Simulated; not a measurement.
## Two states of MnGeF₆

```
Ge Mn F
1.0
     2.50026    4.26253   -0.01784
    -2.69006    4.37211   -0.05971
     0.09974   -2.91721    4.65531
Ge Mn F
1 1 6
Direct
  0.00637 0.00990 0.99291
  0.49392 0.50929 0.49175
  0.43256 0.81421 0.27299
  0.04743 0.43829 0.25829
  0.80022 0.00144 0.22280
  0.61223 0.20479 0.75380
  0.99708 0.57240 0.76131
  0.17148 0.99084 0.79087
```

Single point with r2SCAN, with U_eff = 2.16 eV on Mn d (all-electron-ortho-atomic projectors). Cutoff 500 eV, PAW datasets, 4×4×4 (shifted by 0, 0, 0.5 steps) k mesh, fermi-dirac filling (width 0.0129 eV). The cell carries a charge of -2 e on a uniform background.

State A: no moments (no spin polarisation). State B: Mn2 up (collinear spin).

Which state is lower, and how do they differ?

State B is lower by 373.7 meV an atom at zero smearing.

```tsv
state	free energy (meV/atom)	largest moment in a small sphere (μB)	net moment (μB/cell)	gap on mesh (eV)	pressure (GPa)	largest force (eV/Å)
A	373.5	0.00	0.00	metal	n/a	8.10
B	0.0	4.17	5.00	0.36	n/a	10.00
```

Origin: a cell with some sites substituted, so it need not be a known compound. Caveats: an odd or shifted mesh can miss the band edges, so this level's true gap may be smaller; atoms or cell far from equilibrium; charged cell with a uniform background; odd electron count without spin polarisation, so a magnetic state may lie lower; the Fermi level lies in a narrow band between gaps, which spin or distortion may split; the k mesh is coarse if the cell is a metal.

Of two timed runs behind this (inputs of 8 atoms), the shorter took 3.3 min of wall time and the longer 3.7 min, on one thread (processor not recorded). The program was a development build.
